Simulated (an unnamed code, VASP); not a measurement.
TiH2 in VASP and in the unnamed code

```
Ti H
1.0
     0.00000    2.91714    2.91714
     2.91714    0.00000    2.91714
     2.91714    2.91714    0.00000
Ti H
2 4
Direct
  0.50000 0.50000 0.50000
  0.75000 0.75000 0.75000
  0.62500 0.62500 0.62500
  0.12500 0.62500 0.62500
  0.62500 0.62500 0.12500
  0.62500 0.12500 0.62500
```

Alike in both runs: task relaxation of cell and atoms; functional PBE; k mesh 6 × 6 × 6; occupations gaussian, width 0.1 eV; no spin polarisation.

|  | VASP | unnamed code |
| --- | --- | --- |
| version | VASP 6.6.1 | unnamed code |
| potentials or method | VASP PAW PBE potentials, release 64 (Ti_sv, H) | scalar-relativistic, plane waves, PAW |
| plane-wave cutoff (eV) | 600 | 420 |
| valence electrons in the cell | 28 | 28 |

The unnamed code gave:

```
gap on the k mesh at the Fermi level, each at its own relaxed structure (eV) : none
relaxed volume (Å³/atom)                                                     : 20.92
relaxed cell length with the largest relative difference (Å)                 : 5.620
energy change over the relaxation (meV/atom)                                 : -2526
```

Question: Which values does VASP return?

Answer: gap on the k mesh at the Fermi level, each at its own relaxed structure (eV): none; relaxed volume (Å³/atom): 20.47; relaxed cell length with the largest relative difference (Å): 5.580; energy change over the relaxation (meV/atom): -2479.

A gap of «none» marks a metal or a gap that the smearing closes.

Caveats: the volume moved by over 15 % (VASP).

Time and hardware:

- unnamed code: 26 s of wall time on 1 thread of an Arm Neoverse V2, started by `dft run input.yaml --threads 1 --pin off --max-ram 2560MiB --backend cpu --events-out ev --progress --plain --runs-dir out`.

Each run was timed once on a host shared with other jobs, which can slow it. The unnamed code's time covers its whole relaxation, of 14 steps. The unnamed code was a development build. These times show the scale of the cost.
